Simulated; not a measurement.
All numbers below come from an electronic-structure code, DFT PBE, scalar-relativistic, plane waves, PAW. Settings: cutoff 420 eV, Γ-centred meshes spaced at most about 0.3 Å⁻¹, and about 0.25 Å⁻¹ or finer for metals (2π included), Gaussian smearing. No spin polarisation in the final relaxations.

These are static total energies at zero pressure.

Compare these two cells of GaAs5, each relaxed at this level.

A.

```
CELL_PARAMETERS angstrom
6.24500 0.00000 0.00000
0.00000 6.24500 0.00000
0.00000 0.00000 4.91756
ATOMIC_POSITIONS crystal
Ga 0.00000 0.00000 0.00000
As 0.30649 0.30649 0.00000
As 0.69351 0.69351 0.00000
As 0.30649 0.69351 0.00000
As 0.69351 0.30649 0.00000
As 0.00000 0.00000 0.50000
```

B.

```
CELL_PARAMETERS angstrom
5.44201 0.00000 0.00000
-2.72101 4.71292 0.00000
0.00000 0.00000 5.06081
ATOMIC_POSITIONS crystal
Ga 0.00000 0.00000 0.00000
As 0.33333 0.66667 0.00000
As 0.66667 0.33333 0.00000
As 0.50000 0.00000 0.50000
As 0.50000 0.50000 0.50000
As 0.00000 0.50000 0.50000
```

Task: Which is lower in energy, and by how much?

Result: B is lower, by 142 meV/atom. A has space group P4/mmm (No. 123), 32.0 Å³/atom and no gap on its mesh; B has the CaCu5 type, space group P6/mmm (No. 191), 21.6 Å³/atom and no gap. Counting As atoms around Ga (those within 1.25 times the shortest such distance or 1.15 times the sum of covalent radii; a plus sign parts nearer from farther groups; the shortest distance is added where it is long for a bond), A has Ga 2+4 and B has Ga 6+12 from 3.1 Å. A holds As–As units of three or more atoms (shortest 2.42 Å); in B the shortest As–As distance is 2.72 Å, near bonding range too. The denser one is the lower, and pressure would at first widen the difference. Even the lower one lies +0.44 eV/atom against the reference forms of the elements (uncorrected), so neither is stable at this level. Both come from invented guesses. A third cell relaxed alike, in P6/mmm, lies 145 meV/atom below the lower of the two.

Cells relaxed within their symmetry can be saddle points.

Cost: 3 of the runs behind this (PBE cell relaxation; inputs of 6 atoms) took 2.2 to 3 min of wall time each, on one thread of Intel Xeon Platinum 8259CL (Skylake/Cascade Lake). Launch command: `dft run input.yaml --threads 1 --pin off --max-ram 2560MiB --backend cpu --events-out ev --progress --plain --runs-dir out`. The hosts were shared, and the program was a development build.
